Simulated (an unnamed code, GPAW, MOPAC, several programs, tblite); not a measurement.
**What each method gives for CCHF (chair-type functionalised monolayer)**

A free-standing chair-type functionalised monolayer of CCHF, relaxed with r2SCAN in the unnamed code, was computed with several methods. In-plane lattice: a = 2.556 Å, b = 2.556 Å, γ = 120.0°; thickness between the outer nuclei 2.94 Å. C has 1 H at 1.10 Å and 3 C at 1.55 Å; C has 1 F at 1.36 Å and 3 C at 1.55 Å; H has 1 C at 1.10 Å; F has 1 C at 1.36 Å. The calculation is spin-unpolarised, and the structure need not be a phase that has been made.

```xyz
4
Lattice="2.5556 0.0000 0.0000 -1.2778 2.2132 0.0000 0.0000 0.0000 29.2929" Properties=species:S:1:pos:R:3 pbc="T T F"
C     0.0000    1.4755   10.2634
C     1.2778    0.7377    9.7883
H     0.0000    1.4755   11.3617
F     1.2778    0.7377    8.4238
```
Periodic in the plane only; c spans the vacuum.

Gaps and times are for a single point on this cell. Times are rough, from shared hosts (Arm Neoverse V1), and each method has its own mesh and cell size. PM6 (MOPAC), PM7 (MOPAC), GFN1-xTB (tblite), GFN2-xTB (tblite) treat a cluster of cells at its zone centre, which samples few k points: where these miss a band edge, the gap comes out too large for that reason alone. Gaps from k meshes are read at a limited set of points (mesh, symmetry points, PBE's band edges), so each method's own least gap may be somewhat smaller. xTB and the PM methods were fitted mostly to molecules, and can miss a solid's gap by electronvolts. Minimal bases can be far off for gaps. GLLB-SC's gap includes the derivative discontinuity. d marks a direct gap, i an indirect one (no mark: not told apart), a dash a value that wasn't computed or didn't pass its checks.

```csv
method,kind,gap (eV),atoms computed,processor time
PM7 (MOPAC),semi-empirical,11.87,64,
PM6 (MOPAC),semi-empirical,12.01,64,
GFN1-xTB (tblite),tight binding,6.43,64,
light PBE (260 eV and a coarse mesh),light plane-wave,2.66 d,4,1.9 s
GFN2-xTB (tblite),tight binding,7.00,64,
PBE/single zeta (GPAW),small basis,4.99 d,4,
PBE,semilocal,2.57 d,4,9 s
r2SCAN,semilocal,3.18 d,4,17 s
GLLB-SC (GPAW),model potential,6.39,4,
```

Against r2SCAN (3.18 eV) and with closed or daggered gaps left aside, the nearest gap at the points sampled is that of light PBE (260 eV and a coarse mesh) (-0.52 eV) and the farthest that of PM6 (MOPAC) (+8.83 eV). r2SCAN is only a yardstick of convenience: semilocal gaps usually lie below measured ones, which GLLB-SC and hybrids aim to mend.
